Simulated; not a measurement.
An input:

```yaml
crystal:
  lattice:
    - [2.446790585, 0.0, 0.0]
    - [-1.2233952925, 2.1189828043, 0.0]
    - [0.0, 0.0, 8.0176413333]
  atoms:
    - { symbol: Ni, position: [0.0, 0.0, 0.0], spin: -0.632 }
    - { symbol: Ni, position: [0.0, 0.0, 0.5], spin: -0.632 }
    - { symbol: Ni, position: [0.3333333333, 0.6666666667, 0.25], spin: -0.647 }
    - { symbol: Ni, position: [0.6666666667, 0.3333333333, 0.75], spin: -0.647 }
hamiltonian:
  xc: pbesol
  pseudopotentials:
    kind: paw
    paw:
      Ni: "pseudopotentials/Ni.paw"
basis:
  ecutwfc: 420
  fft_grid_basis: typed
kpoints:
  mp_grid: { grid: [19, 19, 5], shift: [0, 0, 0] }
magnetization:
  spin_polarized: true
scf:
  occupations: { method: fermi_dirac, width: 0.05 }
output:
  write_density: true
  write_potential: true
  elf: true
  volumetric_format: npy
```

Output

```
Warning: the record states the generating functional pbe (its physics header spells it `PBE`), which answers neither for hamiltonian.xc's functional nor for the pbesol family's — results may be inconsistent (PPs are generated against a specific XC)
Engine: dft, aarch64-unknown-linux-gnu
Pseudopotentials: kind: paw
Pseudopotential: Ni, paw, valence charge 18, recommended cutoff 420 eV (normal) 
Functional definition: PBEsol
  exchange = pbesol_x
  correlation = pbesol_c
Crystal: 4 atoms, lattice volume = 41.569 Å³
Basis set: ecut = 420 eV, 777 PW (Γ)
Bands: 45, of which v1, the nominal top of the filled ones, is band 36 counted from 1 (35 counted from 0)
Symmetry: 24 space group operations
Space group: P63/mmc (ITA 194), of the structure as read, at distance tolerance 3.5e-5 Å
Magnetic group: BNS 194.263 (UNI 1493), of the structure as read, at distance tolerance 3.5e-5 Å
k-points: 120 of 1805
Non-local potential: Ni, projectors of the file, l = 0: 3, l = 1: 2, l = 2: 3, l = 3: 1
PAW form: soft (Blöchl's): semilocal exchange-correlation on the pseudo side does not see the compensation charge
PAW frozen core: Ni, regenerated for the run's functional, and the local potential with it (the file was generated under x = pbe(κ = 0.804, μ = 0.2195149727645171), c = pbe(β = 0.06672455060314922))
PAW one-centre angular grid: Ni, 590 points (default); XC on 64 Gauss nodes
Initial density: superposition of atomic densities (chi_scale 0.1, normalization cell)
Starting moments: Σ|m| = 2.558 μB on 4 of 4 sites
Initial wavefunctions: pseudopotential atomic-orbital guess
Functional: x = pbesol(κ = 0.804, μ = 0.12345679012345678), c = pbesol(β = 0.046)
SCF iter   1: F=—  HF=-23217.169773 eV  |F-HF|=—  |Δ(HF+E_count)|=         —  Δρ=1.10e-1 (↑1.10e-1 ↓1.58e-2)  dr2=3.52e0  dr2_m=9.76e-1  M=-3.324 μB ∫|m|=3.484 μB  β_m=0.30  ethr=3.10e-3  ⟨swp⟩=5.5  Hψ=34608  notcnv=0  defer=77
Mixer restart at iter 1: flushing history
spin=Collinear: Kerker preconditioning applied to the charge; magnetization (m = ρ↑ − ρ↓) channel mixes plain (no charge-response kernel on spin).
SCF iter   2: F=—  HF=-23216.223766 eV  |F-HF|=—  |Δ(HF+E_count)|=   9.46e-1  Δρ=3.06e-2 (↑2.67e-2 ↓3.06e-2)  dr2=5.23e-2  dr2_m=2.71e-1  M=-3.045 μB ∫|m|=3.251 μB  β_m=0.33  ethr=3.10e-3  ⟨swp⟩=2.1  Hψ=17954  notcnv=0  defer=428
SCF iter   3: F=—  HF=-23217.704650 eV  |F-HF|=—  |Δ(HF+E_count)|=    1.48e0  Δρ=2.45e-2 (↑8.39e-3 ↓2.45e-2)  dr2=7.35e-2  dr2_m=7.40e-2  M=-2.928 μB ∫|m|=3.167 μB  β_m=0.59  ethr=7.26e-5  ⟨swp⟩=2.1  Hψ=19419  notcnv=0  defer=429
SCF iter   4: F=—  HF=-23219.347032 eV  |F-HF|=—  |Δ(HF+E_count)|=    1.64e0  Δρ=2.18e-2 (↑2.18e-2 ↓1.94e-2)  dr2=3.62e-1  dr2_m=2.62e-3  M=-2.691 μB ∫|m|=2.977 μB  β_m=0.79  ethr=7.26e-5  ⟨swp⟩=2.2  Hψ=17290  notcnv=0  defer=429
SCF iter   5: F=—  HF=-23219.832113 eV  |F-HF|=—  |Δ(HF+E_count)|=   4.85e-1  Δρ=1.21e-2 (↑1.21e-2 ↓6.43e-3)  dr2=8.28e-2  dr2_m=3.94e-3  M=-2.555 μB ∫|m|=2.866 μB  β_m=0.71  ethr=7.26e-5  ⟨swp⟩=2.6  Hψ=21024  notcnv=0  defer=429
SCF iter   6: F=—  HF=-23219.858249 eV  |F-HF|=—  |Δ(HF+E_count)|=   2.61e-2  Δρ=5.88e-3 (↑5.88e-3 ↓2.97e-3)  dr2=2.07e-2  dr2_m=1.10e-3  M=-2.540 μB ∫|m|=2.853 μB  β_m=0.61  ethr=7.26e-5  ⟨swp⟩=2.0  Hψ=17598  notcnv=0  defer=453
SCF iter   7: F=—  HF=-23219.871048 eV  |F-HF|=—  |Δ(HF+E_count)|=   1.28e-2  Δρ=5.69e-4 (↑5.69e-4 ↓5.40e-4)  dr2=4.26e-4  dr2_m=2.90e-6  M=-2.517 μB ∫|m|=2.834 μB  β_m=0.81  ethr=2.88e-5  ⟨swp⟩=2.0  Hψ=16983  notcnv=0  defer=486
SCF iter   8: F=—  HF=-23219.871264 eV  |F-HF|=—  |Δ(HF+E_count)|=   2.16e-4  Δρ=5.39e-4 (↑5.39e-4 ↓2.14e-4)  dr2=1.06e-4  dr2_m=1.35e-5  M=-2.511 μB ∫|m|=2.829 μB  β_m=0.90  ethr=5.91e-7  ⟨swp⟩=2.1  Hψ=17399  notcnv=0  defer=486
SCF iter   9: F=—  HF=-23219.871352 eV  |F-HF|=—  |Δ(HF+E_count)|=   8.82e-5  Δρ=3.34e-4 (↑3.34e-4 ↓1.12e-4)  dr2=4.22e-5  dr2_m=5.61e-6  M=-2.513 μB ∫|m|=2.831 μB  β_m=0.92  ethr=1.47e-7  ⟨swp⟩=2.5  Hψ=15251  notcnv=0  defer=486
SCF iter  10: F=—  HF=-23219.871354 eV  |F-HF|=—  |Δ(HF+E_count)|=   2.52e-6  Δρ=6.44e-5 (↑6.44e-5 ↓2.76e-5)  dr2=1.86e-6  dr2_m=1.52e-7  M=-2.513 μB ∫|m|=2.832 μB  β_m=0.93  ethr=5.86e-8  ⟨swp⟩=2.0  Hψ=14149  notcnv=0  defer=486
SCF iter  11: F=—  HF=-23219.871354 eV  |F-HF|=—  |Δ(HF+E_count)|=   4.48e-8  Δρ=2.80e-5 (↑2.80e-5 ↓7.02e-6)  dr2=4.10e-7  dr2_m=4.72e-8  M=-2.513 μB ∫|m|=2.832 μB  β_m=0.97  ethr=2.59e-9  ⟨swp⟩=2.0  Hψ=15876  notcnv=0  defer=486
SCF iter  12: F=—  HF=-23219.871354 eV  |F-HF|=—  |Δ(HF+E_count)|=   1.25e-8  Δρ=9.75e-6 (↑9.75e-6 ↓5.64e-6)  dr2=5.77e-8  dr2_m=3.79e-9  M=-2.513 μB ∫|m|=2.832 μB  β_m=0.81  ethr=5.70e-10  ⟨swp⟩=2.2  Hψ=15205  notcnv=0  defer=486
SCF iter  13: F=-23219.871354 eV  HF=-23219.871354 eV  |F-HF|=3.81e-9  |Δ(HF+E_count)|=   1.03e-8  Δρ=3.94e-6 (↑3.94e-6 ↓8.61e-7)  dr2=4.92e-9  dr2_m=1.18e-9  M=-2.513 μB ∫|m|=2.832 μB  ethr=8.02e-11  ⟨swp⟩=6.2  Hψ=37185  notcnv=0
SCF 1 converged in 13 iterations: F = -23219.871354 eV  dr2 = 4.92e-9
SCF converged after 13 iterations
Magnetization: -2.5135 μB (34.7433 up, 37.2567 down)
Absolute magnetization: 2.8348 μB (∫|ρ↑−ρ↓|, with the PAW one-centre terms)
Spin contamination: 0.0237 ħ² per cell (⟨S²⟩ above its minimum at these occupations)
Per-site moments (μB) at R_I (Å): [(-0.6570256051559938, 1.0093011163004522), (-0.6570256051559938, 1.0093011163004522), (-0.6689389908461515, 1.0093011163004522), (-0.6689389908461516, 1.0093011163004522)]
Free energy (F): -23219.871354 eV
Harris-Foulkes:  -23219.871354 eV  (|F-HF|=3.81e-9)
Internal energy: -23219.812601 eV  (E = F + TS)
E sigma→0 (E₀):  -23219.841978 eV
Entropy (-TS):   -0.058753 eV (-14.688 meV/atom)
Fermi energy:    19.079304 eV
--- Per-component energies (eV) ---
  E_band       = -1074.308892
  E_kinetic    = 1132.856718
  E_local      = -13438.936983  (includes V_loc(G=0)·N_el)
  E_nonlocal   = 2543.513752
  E_hartree    = 5607.793369
  E_xc         = -339.556539
  E_vxc        = -439.500896  (∫ρ·V_xc dr)
  E_paw        = -6376.645983  (= ΣΔE_a)
  E_vpaw       = -2087.822341  (= ΣTr[D̂ρ^β])
  E_aug_tail   = 0.001968  (compensation charges beyond the density's cutoff)
  E_ewald      = -12349.628058
  E_core_change = 0.789155  (= ΣΔE_core)
  E_smearing   = -0.058753  (= −TS)
  E_closure    = -0.000000  (closes the sum)
  Σ components = -23219.871354   (vs F -23219.871354, Δ=0.00e0)
--- Band table (eV; the first three rows and the last of 240) ---
  k-point 0 ↑: bands = ["-83.5391", "-83.5220", "-83.5125", "-83.4954", "-44.1984", "-44.0718", "-44.0580", "-43.9746", "-43.9746", "-43.9588", "-43.9588", "-43.9518", "-43.9518", "-43.9360", "-43.9360", "-43.9296", "9.5571", "11.8789", "11.8794", "14.2966", "16.7500", "16.7620", "17.1470", "17.1470", "17.1913", "17.1913", "17.2033", "17.4242", "17.4242", "17.4982", "17.4982", "18.1685", "18.1685", "18.4743", "18.5099", "18.5099", "18.7742", "18.7742", "19.1796", "19.1796", "25.3675", "33.9047", "33.9087", "41.5083", "42.1458"]
  k-point 1 ↑: bands = ["-83.5380", "-83.5254", "-83.5091", "-83.4964", "-44.1920", "-44.1069", "-44.0228", "-43.9737", "-43.9737", "-43.9621", "-43.9621", "-43.9485", "-43.9485", "-43.9369", "-43.9369", "-43.9362", "9.6583", "11.1001", "12.7077", "14.2258", "16.7738", "16.8454", "17.1646", "17.1646", "17.1737", "17.2098", "17.2098", "17.3967", "17.3967", "17.4672", "17.4672", "18.1574", "18.2049", "18.2049", "18.4714", "18.4714", "18.8294", "18.8294", "19.1489", "19.1489", "25.9383", "31.5182", "36.4056", "41.5678", "42.0453"]
  k-point 2 ↑: bands = ["-83.5351", "-83.5306", "-83.5039", "-83.4994", "-44.1731", "-44.1438", "-43.9854", "-43.9710", "-43.9710", "-43.9670", "-43.9670", "-43.9555", "-43.9436", "-43.9436", "-43.9395", "-43.9395", "9.9584", "10.4463", "13.4546", "13.9709", "16.9714", "17.0037", "17.0907", "17.2103", "17.2103", "17.2417", "17.2417", "17.3552", "17.3552", "17.3968", "17.3968", "17.5173", "18.2910", "18.2910", "18.3885", "18.3885", "18.9453", "18.9453", "19.0638", "19.0638", "27.3793", "29.3082", "38.9357", "41.2704", "41.7355"]
  k-point 119 ↓: bands = ["-84.3244", "-84.3244", "-84.3007", "-84.3007", "-44.9511", "-44.9480", "-44.9423", "-44.9326", "-44.9086", "-44.8984", "-44.8960", "-44.8846", "-44.8188", "-44.8176", "-44.8004", "-44.7899", "15.0726", "15.0791", "15.1782", "15.1804", "15.3575", "15.3939", "15.4376", "15.4939", "16.1554", "16.2242", "16.2364", "16.2907", "17.2522", "17.2722", "17.7112", "17.7411", "18.2374", "18.3087", "18.3933", "18.3969", "23.1335", "23.4145", "24.6910", "24.7268", "25.1130", "25.4609", "27.6308", "28.0057", "29.5486"]
```

The run behind this (4 atoms in its input) took 20 s on 2 threads (processor not recorded). The program was a development build.
